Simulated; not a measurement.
A crystal relaxed with r2SCAN has space group R3m:H (No. 160) and a = 3.525 Å, c = 35.322 Å.

```csv
atom,site,x,y,z
B,3a,0.0000,0.0000,0.0054
B,3a,0.6667,0.3333,0.0828
B,3a,0.3333,0.6667,0.1604
Al,3a,0.0000,0.0000,0.2493
Xx,3a,0.6667,0.3333,0.0241
Xx,3a,0.3333,0.6667,0.1017
Xx,3a,0.0000,0.0000,0.1795
Xx,3a,0.6667,0.3333,0.2801
```

r2SCAN gives an indirect gap of 0.37 eV, from Γ to k = (0.281, 0.281, -0.146); the least direct gap is 1.13 eV at Γ. The HSE06 gap is indirect, 0.72 eV (Γ to k = (0.281, 0.281, -0.146)), below the direct gap of 1.63 eV at Γ. PBE0 gives an indirect gap of 1.40 eV, from Γ to k = (0.281, 0.281, -0.146); the least direct gap is 2.31 eV at Γ. Meshes: r2SCAN 8×8×8, HSE06 6×6×6, PBE0 6×6×6.

Q: Which element is Xx?
A. P
B. Bi
C. N
D. As

A: D. Xx is As: AlB3As4, ordered on the zincblende lattice (R3m) with 8 atoms a cell. B has 4 As at 2.07–2.14 Å; Al has 4 As at 2.31–2.47 Å; As has 4 B at 2.07–2.14 Å; As has 3 B at 2.14 Å and 1 Al at 2.47 Å; As has 1 B at 2.07 Å and 3 Al at 2.31 Å.

Values at 0 K without nuclear motion; spin polarisation is off, and the phase may be a hypothetical one.

Spin-orbit coupling is left out.

Where an edge lies off the special points, it is a point of the mesh or the k point where a search put PBE's edge or least direct gap, reused for the other functionals, whose own edges may lie a little apart.

Coordinates of k points refer to the reciprocal vectors of the primitive cell of the runs.

Wall time of the runs with 8 atoms in the input: PBE band structure, 12 s; r2SCAN single point, 23 s; PBE relaxation, 57 s; r2SCAN relaxation, 68 s; HSE06 single point, 6.8 min; PBE0 single point, 6.9 min. They ran on 4 threads of Arm Neoverse V2. The times give a sense of scale, and aren't a controlled comparison. The hosts were shared with other jobs. The program was a development build.
